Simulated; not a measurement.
The elements of this relaxed trial crystal are hidden behind letters.

```
lattice vectors (Å)
   5.0308    0.0000    0.0000
   0.0000    3.8365    0.0000
  -1.2346    0.0000    6.3026
fractional positions
X 0.0000 0.0000 0.0000
Z 0.5000 0.5000 0.5000
Q 0.6901 0.5000 0.0956
Q 0.3099 0.5000 0.9044
Q 0.1733 0.0000 0.3188
Q 0.8267 0.0000 0.6812
```

The calculation used DFT PBE, scalar-relativistic, plane waves, PAW. Settings of the last relaxation (6-atom cell): 420 eV, 8×8×6 k points, Gaussian smearing of 0.10 eV, no spin polarisation.

```
Space group                              : P2/m (No. 10)
Conventional cell                        : a = 5.031 Å, b = 3.837 Å, c = 6.422 Å, β = 101.1°
Volume per atom                          : 20.27 Å³
Density                                  : 3.62 g/cm³
Formation energy                         : −0.01 eV/atom
Gap on the 8×8×6 mesh of the 6-atom cell : 0 eV (a metal)
```

Energies are uncorrected and count from the elements' standard states at the same level.

Question: X is an s-block element of period 2, Z is a p-block element of period 5 and Q is a p-block element of period 3. Which elements are they?

Answer: X = Be, Z = Te, Q = S, so the formula is BeTeS4. Density times volume gives a mean mass of 3.62 × 20.27/1.6605 = 44.2 u per atom, and this set has 44.1 u. Among the elements that the hints allow, noble gases aside, only these give it. Be has 2 S at 2.07 Å and 4 S at 2.62 Å; Te has 4 S at 2.65 Å and 2 S at 2.94 Å; S on its first site has 1 S at 2.06 Å, 2 Be at 2.62 Å and 1 Te at 2.94 Å; 1 more site not described.

These runs have no spin–orbit coupling, which can matter for Te. Symmetry constrained the relaxation, so the result can be a saddle point. Another cell of the same search, in P2/c, lies 164 meV/atom lower, so this cell isn't the stable form at this level.

Timing: 3 of the runs behind this (PBE cell relaxation; inputs of 6 to 12 atoms) took 40 s to 5.1 min of wall time each, on 1 to 4 threads of AMD EPYC 7R43 (Zen 3). Launch command of the longest: `dft run input.yaml --threads 1 --pin off --max-ram 2560MiB --backend cpu --events-out ev --progress --plain --runs-dir out`. The hosts were shared, so the times are rough. The program was a development build.
